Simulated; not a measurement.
Theory: DFT PBE, scalar-relativistic, plane waves, PAW. All cells share a 420 eV cutoff and Γ-centred k meshes spaced at most about 0.3 Å⁻¹ (2π included). No spin polarisation in the final relaxations.

Temperature and zero-point effects are left out. All come from trial cells, and lower structures may exist.

Problem. These unrelaxed guesses for TlI are each relaxed within their symmetry. Order them by the energy at which they end, lowest first.
A.

```
Tl I
1.0
     4.18096    0.00000    0.00000
    -2.09048    3.62081    0.00000
     0.00000    0.00000    6.40697
Tl I
1 1
Direct
  0.66667 0.33333 0.50000
  0.33333 0.66667 0.00000
```

B.

```
Tl I
1.0
     0.00000    3.37555    3.37555
     3.37555    0.00000    3.37555
     3.37555    3.37555    0.00000
Tl I
1 1
Direct
  0.00000 0.00000 0.00000
  0.25000 0.25000 0.25000
```

Solution. A (ends in P-6m2, tungsten carbide type, 0 meV/atom), B (ends in F-43m, zinc blende type, 50 meV/atom).

These runs have no spin–orbit coupling, which can matter for I and Tl. With atoms moved at random, P-6m2 came back. Other cells relaxed within their symmetry can be saddle points. The part of the Crystallography Open Database at hand lists TlI in space groups No. 63, 221; no cell shown has one of them. Some types were kept out of the candidates beforehand, so the set may lack a known form.

Cost: of two of the runs behind this (PBE cell relaxation; inputs of 2 atoms), the shorter needed 9 s of wall time and the longer 14 s, on one thread of Arm Neoverse V2. Launch command: `dft run input.yaml --threads 1 --pin off --max-ram 2048MiB --backend cpu --events-out ev --progress --plain --runs-dir out`. The hosts were shared with other jobs. The program was a development build.
